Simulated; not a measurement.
This is a single-point calculation with the program on CdS in the rocksalt structure; the level of theory is r2SCAN+rVV10. The cell was relaxed beforehand with r2SCAN+rVV10.

```yaml
crystal:
  lattice:
    - [0.0, 2.7142807106, 2.7142807106]
    - [2.7142807106, 0.0, 2.7142807106]
    - [2.7142807106, 2.7142807106, 0.0]
  atoms:
    - { symbol: Cd, position: [0.0, 0.0, 0.0] }
    - { symbol: S, position: [0.5, 0.5, 0.5] }
kpoints:
  mp_grid: { grid: [10, 10, 10] }
  band_path:
    path:
      - [0.0, 0.0, 0.0]
      - [0.5, 0.0, 0.5]
      - [0.625, 0.25, 0.625]
      - [0.375, 0.375, 0.75]
      - [0.5, 0.5, 0.5]
      - [0.5, 0.25, 0.75]
    npoints: 1
hamiltonian:
  xc: r2scan
  dispersion: rvv10
scf:
  occupations: { method: fermi_dirac, width: 0.03 }
  n_extra_bands: 4
output:
  forces: true
  stress: true
  eigenvalues: true
  write_density: true
  write_potential: true
  elf: true
  volumetric_format: npy
```

The output follows, shortened, with numbered blanks.
```
Pseudopotential: Cd, paw, valence charge 20, recommended cutoff 500 eV (meta_gga)
Pseudopotential: S, paw, valence charge 6, recommended cutoff 500 eV (meta_gga)
Functional definition: r2SCAN+rVV10
Crystal: 2 atoms, lattice volume = 39.994 Å³
Basis set: ecut = 500 eV, 965 PW (Γ)
Bands: 17, of which v1, the nominal top of the filled ones, is band 13 counted from 1 (12 counted from 0)
[1]
rVV10 density: all electrons in the spheres
SCF 1 converged in 6 iterations: F = -9173.090811 eV  dr2 = 7.05e-8
NSCF: frozen V_eff on 6 k-points
Free energy (F): -9173.090811 eV
[2]
--- Stress (GPa, compression-positive) ---
[3]
--- Band table (eV; the first three rows and the last of 47) ---
[4]
```

The rows of the band table are 0: (0, 0, 0) = Γ, 1: (0, 0, 0.100), 2: (0, 0, 0.200), 46: (0.200, -1/2, -0.300).

Problem. What stood in the gaps? They hold the stress, the Fermi energy and the band table, the symmetry found.

Solution.
```
[1]
Symmetry: 48 space group operations
Space group: Fm-3m (ITA 225)
[2]
Fermi energy:    10.234493 eV
[3]
       -0.020043       0.000000       0.000000
        0.000000      -0.020043       0.000000
        0.000000       0.000000      -0.020043
  P = ⅓ Tr σ = -0.0200 GPa (-0.200 kbar)
[4]
  k-point 0: bands = […, 1.9151, 1.9192, 1.9192, 9.0091, 9.0091, 9.0091, 11.4703, 19.4777, 19.4777, 19.4777]
  k-point 1: bands = […, 1.9047, 1.9357, 1.9357, 8.2407, 9.0799, 9.0799, 12.2378, 18.5967, 19.3836, 19.3836]
  k-point 2: bands = […, 1.8686, 1.9886, 1.9886, 6.9778, 9.2702, 9.2702, 13.3999, 17.5236, 18.4591, 18.4591]
  k-point 46: bands = […, 1.9849, 2.1983, 2.7748, 6.1180, 6.7808, 6.9951, 13.2995, 17.3679, 17.8074, 18.6553]
```
Only the leading digits can be foreseen; the rest is this run's record.

The r2SCAN+rVV10 gap is indirect, 0.73 eV (L to X), below the direct gap of 2.46 eV at Γ. The mean stress is close to zero (-0.02 GPa).

Run as `dft run input.yaml --threads 2 --pin off --max-ram 2211MiB --backend cpu --events-out ev --progress --plain --runs-dir out`. It took 6.5 s on 2 threads of Arm Neoverse N1, with other jobs on the host; peak host memory 0.47 GiB.

(Calculated; spin-unpolarised; the phase may be known or hypothetical.)

Spin-orbit coupling is left out.
